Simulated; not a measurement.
**Structure search for Ga2GeSe3**

All numbers below come from an electronic-structure code, DFT PBE, scalar-relativistic, plane waves, PAW. Settings: cutoff 420 eV, Γ-centred meshes spaced at most about 0.3 Å⁻¹, and about 0.25 Å⁻¹ or finer for metals (2π included), Gaussian smearing. No spin polarisation.

The zero of energy is the elements' standard structures at the same level; no fitted shifts are applied.

These are static total energies at zero pressure. The comparison covers the computed candidates alone. No dispersion correction is applied, so the spacing and binding between layers, chains or molecules are poorly described (P-4m2, P4mm), and this can change margins and order among such cells. The reference form of Se is held partly by dispersion forces, which this level lacks.

Invented guesses were relaxed alike, and ends that match in structure were merged. ΔE counts from the first row. Coordination counts Se atoms around Ga and Ge (those within 1.25 times the shortest such distance or 1.15 times the sum of covalent radii, 1.27 where that leaves under three; the shortest distance is added where it exceeds 1.18 times the sum of covalent radii). The ends were matched against large subsets of the Crystallography Open Database and the Materials Project, so a missing match doesn't prove that a structure is unreported.

```csv
#,reached from,type and space group,atoms,Å³/atom,coordination,ΔE (meV/atom),gap on mesh (eV),in databases
1,Ti2CuSb3 type (P-4m2),P-4m2 (No. 115),6,25.4,"Ga 5, Ge 4",0,0.00,no match
2,random cell,P4mm (No. 99),6,30.4,"Ga 3, Ge 4",209,0.00,no match
3,random cell,I4mm (No. 107),6,26.2,"Ga 2, Ge 1",268,0.00,no match
4,"CsAu3Se2 type (P-3m1), changed on relaxing",P6/mmm (No. 191),6,24.5,"Ga 6, Ge 12 from 3.9 Å",358,0.00,no match
5,LaNi2Rh3 type (P6/mmm),P6/mmm (No. 191),6,24.2,"Ga 6 from 3.3 Å, Ge 12 from 4.0 Å",468,0.00,no match
```

The lowest: Space group P-4m2 (No. 115), tetragonal, a = 3.827 Å, c = 10.395 Å. Around Ga lie 5 Se at 2.66–2.73 Å; Ge is surrounded by 4 Se at 2.71 Å; Se on a site of symmetry 2mm is surrounded by 5 Ga at 2.66–2.73 Å; around Se on a site of symmetry -4m2 lie 4 Ge at 2.71 Å. Its energy over the elements is −0.17 eV/atom. It lies below the elements, which doesn't yet make it stable against other compounds or structures. An observed structure of this formula, if there is one, may be missing.

```xyz
6
Lattice="3.8272 0.0000 0.0000 0.0000 3.8272 0.0000 0.0000 0.0000 10.3947" Properties=species:S:1:pos:R:3 pbc="T T T"
Ga    1.9136    0.0000    4.0561
Ga    0.0000    1.9136    6.3385
Ge    0.0000    0.0000    0.0000
Se    1.9136    0.0000    6.7129
Se    0.0000    1.9136    3.6818
Se    1.9136    1.9136    0.0000
```

The second: Space group P4mm (No. 99), tetragonal, a = 4.991 Å, c = 7.316 Å. Ga is surrounded by 3 Se at 2.50–2.64 Å and 2 Ge at 2.98 Å; Ge has 4 Se at 2.64 Å and 4 Ga at 2.98 Å; Se on a site of symmetry 2mm has 1 Ga at 2.50 Å and 2 Ge at 2.64 Å; Se on a site of symmetry 4mm is surrounded by 4 Ga at 2.64 Å. Counting Se atoms around Ga and Ge, the first has Ga 5, Ge 4 and the second has Ga 3, Ge 4. Cells relaxed within their symmetry can be saddle points.

Space group P4mm (No. 99). a = 4.991 Å, b = 4.991 Å, c = 7.316 Å, α = 90.00°, β = 90.00°, γ = 90.00°
```csv
atom,site,symmetry,x,y,z
Ga,2c,2mm.,0.5000,0.0000,0.9650
Ge,1b,4mm,0.5000,0.5000,0.7420
Se,2c,2mm.,0.5000,0.0000,0.6235
Se,1a,4mm,0.0000,0.0000,0.0816
```

Some structure types and database cells were kept out of the candidates from the start, so a known form may be missing.
